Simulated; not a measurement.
**WO3 under strain: ¹⁷O NMR of the central transition**

Cell: an entry of the Crystallography Open Database (COD), relaxed with PBE at fixed cell and then changed (z stretched by 2 %, ions relaxed).

```
W O
1.0
     5.28850    0.00000    0.00000
     0.00000    5.28850    0.00000
     0.00000    0.00000    8.01985
W O
4 12
Direct
  0.50000 0.00000 0.28477
  0.00000 0.50000 0.21523
  0.00000 0.50000 0.71523
  0.50000 0.00000 0.78477
  0.21406 0.78594 0.25000
  0.71406 0.71406 0.25000
  0.78594 0.21406 0.25000
  0.28594 0.28594 0.25000
  0.28594 0.71406 0.75000
  0.78594 0.78594 0.75000
  0.71406 0.28594 0.75000
  0.21406 0.21406 0.75000
  0.50000 0.00000 0.00320
  0.00000 0.50000 0.49680
  0.00000 0.50000 0.99680
  0.50000 0.00000 0.50320
```

Sites (sets of like atoms) are named by element and the number of their first atom in this list.

All values are calculated (DFT, PBE, plane waves and PAW, scalar-relativistic, 420 eV cutoff, Γ-centred 5×5×3 k-points, Fermi–Dirac smearing 0.02 eV), not measured.

¹⁷O has I = 5/2 and Q = -25.58 mb (Pyykkö 2018); at 7.05 T its Larmor frequency is ν₀ = 40.7 MHz. Only the quadrupole interaction is simulated: positions count from each site's isotropic chemical shift, and J coupling is left out, as are shift anisotropy and dipolar coupling, which fast spinning averages.

(1) Give C_Q, η, the quadrupolar product P_Q = |C_Q|(1 + η²/3)^½, the second-order isotropic shift and the breadth of the pattern (fast magic-angle spinning) for each O site.

Answers

(1) 

```
site                     first shell  C_Q (MHz)     η  P_Q (MHz)  δ_QIS (ppm)  breadth (kHz)
  O5       2 W at 1.91 Å, angle 164°      -3.01  0.40       3.09        -34.6           3.26
 O13  2 W at 1.75–2.26 Å, angle 180°      -1.07  0.00       1.07        -4.13          0.360
```

δ_QIS = −(ν_Q²/30ν₀²)[I(I+1) − 3/4](1 + η²/3) × 10⁶ ppm with ν_Q = 3|C_Q|/[2I(2I−1)]; it falls as 1/B₀² in ppm, and the breadth as 1/B₀ in kHz.

An axis of threefold or higher order runs through O13, so V_zz lies along it and η is zero. At O5 V_zz points along the line of its two bonds (within 12°).

Without spin–orbit coupling the gradients at and beside W can be off by some per cent, at some sites by more.

The run behind this (16 atoms in its input) took 24 s of wall time on 4 threads of Intel Xeon Platinum 8259CL (Skylake/Cascade Lake), with a peak memory of 0.86 GiB. The command was `dft run input.yaml --threads 4 --pin off --max-ram 8192MiB --backend cpu --events-out ev --progress --plain --runs-dir out`. The host was shared, and the program was a development build.
